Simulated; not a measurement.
# Zn₁₃Fe, a known structure type with other elements, at an estimated volume

```xyz
14
Lattice="3.6788 3.7826 4.0143 3.6788 -3.7826 4.0143 3.0009 0.0000 -4.0143" Properties=species:S:1:pos:R:3 pbc="T T T"
Zn    5.2189   -1.5320    3.3479
Zn    5.1395   -1.5320    0.6664
Zn    5.1395    1.5320    0.6664
Zn    5.2189    1.5320    3.3479
Fe    1.5005    0.0000   -2.0072
Zn    3.6993    1.3353   -1.7944
Zn    2.9803   -2.4473    1.7944
Zn    2.9803    2.4473    1.7944
Zn    3.6993   -1.3353   -1.7944
Zn    2.6946    0.0000    0.3091
Zn    7.6638    0.0000    3.7052
Zn    7.2863    0.0000    1.1722
Zn    3.0721    0.0000    2.8421
Zn    0.0000    0.0000    0.0000
```

The numbers come from plane-wave PAW DFT: PBE, no spin polarisation, 420 eV, 4×4×5 Γ-centred k points, fermi-dirac occupations (width 0.1 eV). Nothing was relaxed.

(1) What do density and ELF say about some of the short contacts?

(2) What does the stress say?

(3) Is there a gap?

(4) Where is the largest force?

(5) What is the formation energy?

Origin: a known structure type with other elements, at an estimated volume, so it need not be a known compound. Caveats: no spin polarisation, so a magnetic state may lie lower.

Answers

(1) Fe–Zn at 2.51 Å: least valence density 0.32 e/Å³ and ELF 0.31 there. Zn–Zn at 2.56 Å: least valence density 0.28 e/Å³ and ELF 0.34 there. These are pseudo-fields; inside the PAW spheres they differ from the all-electron ones.

(2) The pressure is 0.4 GPa (compression positive), so with the atoms held at these fractions the cell is close to zero pressure. The principal stresses -0.3, 0.3, 1.1 GPa differ, so its shape would change too.

(3) It is a metal, with about 4.9 states/eV a cell as the mean within 0.25 eV of the Fermi level.

(4) The largest is on Zn13 (and as large on other atoms): 0.15 eV/Å, components (-0.07, 0.00, -0.13). It makes 20° with the line to a nearest neighbour, Zn10 at 2.56 Å, pointing towards it.

(5) -0.02 eV an atom against the elements' usual phases (free molecules for gases, crystals otherwise, with no correction for O₂ or N₂), too near zero to call. Relaxing would lower it.

The run behind this (14 atoms in its input) took 2.1 min of wall time on one thread (processor not recorded). Command: `dft run input.yaml --threads 1 --pin off --max-ram 2560MiB --backend cpu --events-out ev --progress --plain --runs-dir out`. The program was a development build.
